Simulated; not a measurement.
# MgCl2: a single-point run

Wanted: a converged single-point run for MgCl2, and a check of what comes out. The structure is shown as the input types it. The cell is built on a prototype (fluorite) and needn't be the phase found in nature.

Computed with an electronic-structure code (density functional or hybrid calculation with the settings of its input, plane waves (as first typed), unless a step's input says otherwise).

4 further runs of the same task are left out: 2 for a known fault of the program, 2 that didn't finish.

### Step 1. The structure to begin with

Symmetry: Fm-3m, No. 225, cubic system. The conventional cell has a = 6.333 Å, b = 6.333 Å, c = 6.333 Å, α = 90.00°, β = 90.00°, γ = 90.00°. Mg (site symmetry m-3m) is surrounded by 8 Cl at 2.74 Å. Around Cl (site symmetry -43m) lie 4 Mg at 2.74 Å.

As a file:

```cif
data_structure
_symmetry_space_group_name_H-M 'Fm-3m'
_symmetry_Int_Tables_number 225
_cell_length_a 6.3328
_cell_length_b 6.3328
_cell_length_c 6.3328
_cell_angle_alpha 90.000
_cell_angle_beta 90.000
_cell_angle_gamma 90.000
_cell_volume 253.97
loop_
_atom_site_label
_atom_site_type_symbol
_atom_site_symmetry_multiplicity
_atom_site_Wyckoff_symbol
_atom_site_fract_x
_atom_site_fract_y
_atom_site_fract_z
_atom_site_occupancy
Mg1 Mg 4 a 0.00000 0.00000 0.00000 1
Cl1 Cl 8 c 0.25000 0.75000 0.75000 1
```

### Step 2. The calculation

input.yaml reads:

```yaml
crystal:
  lattice:
    - [0.0, 3.1663960287, 3.1663960287]
    - [3.1663960287, 0.0, 3.1663960287]
    - [3.1663960287, 3.1663960287, 0.0]
  atoms:
    - { symbol: Mg, position: [0.0, 0.0, 0.0] }
    - { symbol: Cl, position: [0.25, 0.25, 0.25] }
    - { symbol: Cl, position: [0.75, 0.75, 0.75] }
kpoints:
  mp_grid: { grid: [2, 4, 6] }
hamiltonian:
  xc: pbe
scf:
  occupations: { method: fixed }
  n_extra_bands: 4
output:
  forces: true
  stress: true
  eigenvalues: true
```

On the command line:

```sh
$ dft run input.yaml --threads 4 --pin off --max-ram 3686MiB --backend cpu --events-out ev --progress --plain --runs-dir out
```

Q: Will this input give a usable result? If not, why, and what should change?

This run ends as converged, with warnings (symmetry narrowed by mesh). Its log warns: «crystal.symmetry: narrowed to the stabiliser of the k-point mesh — unitary ops 48 → 4; excluded 44 operations that carry a point of the 2×4×6 mesh (shift [0, 0 ...»

Look at the input: kpoints.mp_grid.grid is [2, 4, 6]. The mesh doesn't respect the lattice's symmetry: fewer operations survive, and spurious anisotropy appears.

To check: set kpoints.mp_grid.grid to [6, 6, 6].

Cost: of two timed runs behind this (inputs of 3 atoms), the shorter took 0.48 s of wall time and the longer 0.51 s, on 4 threads of Arm Neoverse V1. Among them: PBE single point, 0.51 s. The hosts were shared, and the program was a development build.
